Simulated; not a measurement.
Level of theory: DFT PBE+D3(BJ), scalar-relativistic, plane waves, PAW. Settings: cutoff 420 eV, Γ-centred meshes spaced at most about 0.3 Å⁻¹ (2π included), Gaussian smearing. No spin polarisation in the final relaxations.

Temperature and zero-point effects are left out. Both are relaxed sheets, periodic along a and b.

Two forms of SiO₂ were relaxed alike.

A.

```xyz
6
Lattice="2.6871 0.0000 0.0000 -1.3435 2.3272 0.0000 0.0000 0.0000 37.3248" Properties=species:S:1:pos:R:3 pbc="T T F"
Si    1.3435    2.3272    8.0365
Si    1.3435    2.3272   12.9635
O     0.0000    1.5515    8.9531
O     1.3435    0.7757    7.1188
O     1.3435    0.7757   13.8812
O     0.0000    1.5515   12.0469
```

B.

```xyz
6
Lattice="2.7249 0.0000 0.0000 0.0000 3.3706 0.0000 0.0000 0.0000 38.1602" Properties=species:S:1:pos:R:3 pbc="T T F"
Si    1.3625    1.6853    9.9098
Si    0.0000    0.0000   12.0902
O     0.0000    1.6853    8.9783
O     0.0000    1.6853   11.5020
O     1.3625    0.0000   13.0217
O     1.3625    0.0000   10.4980
```

Problem. Which would you expect to be lower, and how large is the difference?

Solution. A is lower, by 51 meV/atom. A has layer group p-6m2 (No. 78), 1.0 Å²/atom and a gap of 6.47 eV on its mesh; B has layer group pmmn (No. 46), 1.5 Å²/atom and a gap of 5.92 eV. Counting O atoms around Si (those within 1.25 times the shortest such distance or 1.15 times the sum of covalent radii), A has Si 6 and B has Si 4. In A, Si at height 0.92 Å has 6 O at 1.80 Å; O at height 1.83 Å has 3 Si at 1.80 Å; O at height 0.00 Å has 3 Si at 1.80 Å. In B, Si at height 0.93 Å has 4 O at 1.65–1.78 Å; O at height 0.00 Å has 2 Si at 1.65 Å; O at height 2.52 Å has 2 Si at 1.78 Å. Both come from invented guesses. A third cell relaxed alike, in p-3m1, lies 4 meV/atom below the lower of the two.

Kohn–Sham gaps at this level usually fall short of measured ones. Cells relaxed within their symmetry can be saddle points.

Cost: 3 of the runs behind this (PBE+D3(BJ) cell relaxation; inputs of 6 atoms) took 40 to 88 s of wall time each, on one thread of various AMD EPYC and Intel Xeon processors. Launch command: `dft run input.yaml --threads 1 --pin off --max-ram 2560MiB --backend cpu --events-out ev --progress --plain --runs-dir out`. The hosts were shared, so the times are rough. The program was a development build.
